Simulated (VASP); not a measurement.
Fe, 7 atoms in the cell. The cell holds a slab with vacuum, 7 atoms: a = 2.867 Å, b = 2.483 Å, c = 26.164 Å, α = 90.00°, β = 90.00°, γ = 54.74°. 

| Property | Result |
| --- | --- |
| Program | VASP 6.6.1 |
| Task | work function |
| Functional | PBE |
| Potentials or basis | VASP PAW PBE potentials, release 64 (Fe) |
| Cutoff | 520 eV |
| k mesh | 12 × 12 × 1 |
| Occupations | gaussian, width 0.1 eV |
| Spin | collinear spin, ferromagnetic start |
| Starting moments | [3.0, 3.0, 3.0, 3.0, 3.0, 3.0, 3.0] μB |
| Further INCAR settings | ALGO = Fast; EDIFF = 1e-06 |

Potentials or basis: VASP PAW PBE potentials, release 64 (Fe).

Command:

```console
$ cat potpaw_PBE.64/Fe/POTCAR > POTCAR
$ mpirun -np 1 vasp_std > vasp.out
```

Hardware: 1 thread of Intel(R) Xeon(R) Platinum 8488C (Sapphire Rapids), on a shared host.

How long does it take, and how much memory?

It took 22 min on 1 thread of Intel(R) Xeon(R) Platinum 8488C (Sapphire Rapids) (shared host), peak memory 0.59 GiB. Counts: scf iterations 37, k points 43.
